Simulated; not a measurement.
# ZrO2 with La replacing Zr — gradients around a point defect

Defect: La replacing Zr, cell charge -1, 24 atoms; a supercell of ZrO2 (fluorite type, Fm-3m) built from a computed structure from the Materials Project (it need not be an observed phase), with the ions relaxed around the defect (PBE).

Space group Fm-3m (No. 225); a = 10.1803 Å.

```
site  Wyckoff  site symmetry       x       y       z
  La       4a           m-3m  0.0000  0.0000  0.0000
 Zr2      24d           m.mm  0.2500  0.2500  0.0000
 Zr8       4b           m-3m  0.5000  0.5000  0.5000
  O9      32f            .3m  0.1332  0.1332  0.1332
 O12      32f            .3m  0.6228  0.3772  0.3772
```

One atom of each set is listed; the run and its k-mesh use a cell of 24 atoms with edges of 7.20, 7.20, 7.20 Å.

All values are calculated (DFT, r2SCAN, plane waves and PAW, scalar-relativistic, 500 eV cutoff, Γ-centred 3×3×3 k-points, Fermi–Dirac smearing 0.01 eV, cell charge -1), not measured.

V_zz is the principal component of the electric field gradient with the largest magnitude, η = (V_xx − V_yy)/V_zz and C_Q = eQV_zz/h.

Moments used: Q(139La) = 206.0 mb; Q(17O) = -25.58 mb; Q(91Zr) = -176.0 mb.

Task: List the sites by distance from the defect with their parameters.

Result: The run is not spin-polarised.

```csv
site,atoms alike,distance (Å),to the next image (Å),V_zz (10²¹ V/m²),η,C_Q (MHz)
La,1,0.00,7.20,0.00,–,0
O9,8,2.35,5.45,-1.80,0.00,1.11
Zr2,6,3.60,3.60,-3.43,0.79,14.6
O12,8,4.23,4.23,-1.61,0.00,0.994
Zr8,1,5.09,5.09,0.00,–,0
```

In the pure host every site is cubic and has no gradient, so all of these come from the defect and its images.

The impurity has 8 O at 2.35 Å.

The defect repeats with the cell of 24 atoms, so it feels its images. Zr2, O12 and Zr8 lie about as near to a second image as to the first, so V_zz and η there (zeros too) aren't those beside a lone defect. The relaxation keeps the site symmetry m-3m of the start, so the impurity can't leave its site; a start off the site could end lower. This high-symmetry form of ZrO2 is unstable when cold, to shifts of the oxygen columns, towards the tetragonal form. The symmetry of the cell holds that distortion back, wholly or in part, and it would change the field gradients, the more the larger the distortion. A uniform background compensates the cell's charge. Without spin–orbit coupling (the program notes it for La and Zr) the gradients can shift by some per cent, and by up to a factor of two, as the program warns. The cell keeps the host's lattice, and with the defect in it the r2SCAN pressure is 8 GPa (in a charged cell this depends on the convention for the mean potential).

The run took 37 s of wall time (37 s of CPU time) and 1.3 GiB at its peak, on 1 thread of Arm Neoverse V2 (aarch64; 8 cores open to the job, memory cap 2.5 GiB, no GPU), a shared host with a load of 0.6 a core.
